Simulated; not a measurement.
## Guessed and relaxed cells of Al₂O₃

The guess for Al₂O₃ was made by a generator: 4-, 6-connected net, the two elements on its two kinds of vertex (P6/mmm, No. 191). Lengths were set from tabulated atomic sizes, so they are only a guess.

start.cif

```cif
data_structure
_symmetry_space_group_name_H-M 'P6/mmm'
_symmetry_Int_Tables_number 191
_cell_length_a 4.7453
_cell_length_b 4.7453
_cell_length_c 2.4761
_cell_angle_alpha 90.000
_cell_angle_beta 90.000
_cell_angle_gamma 120.000
_cell_volume 48.29
loop_
_atom_site_label
_atom_site_type_symbol
_atom_site_symmetry_multiplicity
_atom_site_Wyckoff_symbol
_atom_site_fract_x
_atom_site_fract_y
_atom_site_fract_z
_atom_site_occupancy
Al1 Al 2 d 0.33333 0.66667 0.50000 1
O1 O 3 f 0.50000 0.50000 0.00000 1
```

These are results of DFT PBE, scalar-relativistic, plane waves, PAW, not measurements. Cutoff 420 eV, Gaussian smearing, Γ-centred meshes. Cell and atoms relax first on a coarse mesh and then on a converged one. In between, the cell is made exact in the group found at 0.06 Å. The steps can't lower the symmetry of their start. No spin polarisation.

end.cif

```cif
data_structure
_symmetry_space_group_name_H-M 'P6/mmm'
_symmetry_Int_Tables_number 191
_cell_length_a 5.0568
_cell_length_b 5.0568
_cell_length_c 2.5285
_cell_angle_alpha 90.000
_cell_angle_beta 90.000
_cell_angle_gamma 120.000
_cell_volume 56.00
loop_
_atom_site_label
_atom_site_type_symbol
_atom_site_symmetry_multiplicity
_atom_site_Wyckoff_symbol
_atom_site_fract_x
_atom_site_fract_y
_atom_site_fract_z
_atom_site_occupancy
Al1 Al 2 d 0.33333 0.66667 0.50000 1
O1 O 3 f 0.50000 0.50000 0.00000 1
```

The symmetry stays P6/mmm (No. 191). The volume per atom grows by 16.0 %, from 9.7 to 11.2 Å³. The shortest distance goes from 1.85 Å (Al–O) to 1.93 Å (Al–O). The energy falls by about 0.16 eV/atom (the start's value is from the coarse mesh).

| Item | Value |
| --- | --- |
| Volume per atom | 11.20 Å³ |
| Density | 3.02 g/cm³ |
| Energy over the elements | −2.622 eV/atom |
| Gap on the 6×6×10 mesh of the 5-atom cell | 3.58 eV |

Energies over the elements count from the elements' standard structures at the same level (O₂ as a molecule), with no fitted energy shifts. It lies below the elements, which doesn't yet make it stable against other compounds or structures.

The last run used Gaussian smearing of 0.02 eV. Kohn–Sham gaps at this level usually fall short of measured ones. Symmetry constrained the relaxation, so the result can be a saddle point. In all, the 3 runs took 44 s on 1 thread of AMD EPYC 7R43 64-Core Processor (Zen 3), with other jobs on the host.
